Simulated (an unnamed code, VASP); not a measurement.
## TaC in VASP and in the unnamed code

File INCAR:

```
SYSTEM = TaC
ALGO     = Fast           ! electronic algorithm
DIPOL    = 0.5 0.5 0.360
EDIFF    = 1E-7           ! SCF threshold, eV
ENCUT    = 520            ! plane-wave cutoff, eV
GGA      = PE             ! functional
IDIPOL   = 3            
ISIF     = 2              ! what is computed and relaxed
ISMEAR   = 1              ! smearing method
IVDW     = 12             ! dispersion correction
LASPH    = .TRUE.         ! aspherical terms in the spheres
LCHARG   = .FALSE.        ! write CHGCAR
LDIPOL   = .TRUE.       
LREAL    = .FALSE.        ! projectors in reciprocal space
LWAVE    = .FALSE.        ! write WAVECAR
NBANDS   = 40             ! bands
NELM     = 100            ! most SCF steps
PREC     = Accurate       ! precision mode
SIGMA    = 0.1            ! smearing width, eV
```

File KPOINTS:

```
k-points
0
G
  10 10 1
  0 0 0
```

POSCAR

```
TaC
1.0
    3.1646185137      0.0000000000      0.0000000000
    0.0000000000      3.1646185137      0.0000000000
    0.0000000000      0.0000000000     25.8578461265
Ta C
4 4
Direct
    0.0000000000      0.0000000000      0.2320378879
    0.5000000000      0.5000000000      0.3164455232
    0.0000000000      0.0000000000      0.4028829533
    0.5000000000      0.5000000000      0.4909162286
    0.5000000000      0.5000000000      0.2320378879
    0.0000000000      0.0000000000      0.3145144978
    0.5000000000      0.5000000000      0.4034780054
    0.0000000000      0.0000000000      0.4861306941
```

Input for the unnamed code:

```yaml
crystal:
  lattice:
    - [3.1646185137, 0.0, 0.0]
    - [0.0, 3.1646185137, 0.0]
    - [0.0, 0.0, 25.8578461265]
  atoms:
    - { symbol: Ta, position: [0.0, 0.0, 0.2320378879] }
    - { symbol: C, position: [0.5, 0.5, 0.2320378879] }
    - { symbol: Ta, position: [0.5, 0.5, 0.3164455232] }
    - { symbol: C, position: [0.0, 0.0, 0.3145144978] }
    - { symbol: Ta, position: [0.0, 0.0, 0.4028829533] }
    - { symbol: C, position: [0.5, 0.5, 0.4034780054] }
    - { symbol: Ta, position: [0.5, 0.5, 0.4909162286] }
    - { symbol: C, position: [0.0, 0.0, 0.4861306941] }
basis:
  ecutwfc: 420
kpoints:
  mp_grid: { grid: [10, 10, 1] }
hamiltonian:
  xc: pbe
  dispersion: d3bj
  pseudopotentials: { kind: paw, paw: { folder: soft_1 } }
scf:
  occupations: { method: methfessel_paxton, width: 0.1 }
  n_extra_bands: 8
  max_iter: 160
output:
  forces: true
  eigenvalues: true
  write_density: true
  write_potential: true
  elf: true
  volumetric_format: npy
efield:
  axis: 3
  dipole_correction: true
```

Alike in both runs: task single point; functional PBE; dispersion D3(BJ); k mesh 10 × 10 × 1; occupations methfessel-paxton of order 1, width 0.1 eV; no spin polarisation.

|  | VASP | unnamed code |
| --- | --- | --- |
| version | VASP 6.6.1 | unnamed code |
| potentials or method | VASP PAW PBE potentials, release 64 (Ta_pv, C) | scalar-relativistic, plane waves, PAW |
| plane-wave cutoff (eV) | 520 | 420 |
| valence electrons in the cell | 60 | 68 |

The unnamed code gave:

```
gap on the k mesh at the Fermi level (eV) : none
rms of the force components (eV/Å)        : 0.954
```

What did VASP give for the same quantities?

gap on the k mesh at the Fermi level (eV): none; rms of the force components (eV/Å): 0.955.

A gap of «none» marks a metal or a gap that the smearing closes. The two sets of potentials don't hold the same shells in valence. The unnamed code warned: «xc_potential_rough_in_thin_density».

The runs have no spin-orbit coupling, so splittings on Ta are missing.

Time and hardware:

- unnamed code: 4.8 s of wall time on 4 threads of an Intel Xeon 6975P-C (Granite Rapids), started by `dft run input.yaml --threads 4 --pin off --max-ram 10240MiB --backend cpu --events-out ev --progress --plain --runs-dir out`.

Each time is that of a single run on a shared host, so it is rough. A time includes anything else that the run computed. The unnamed code was a development build.
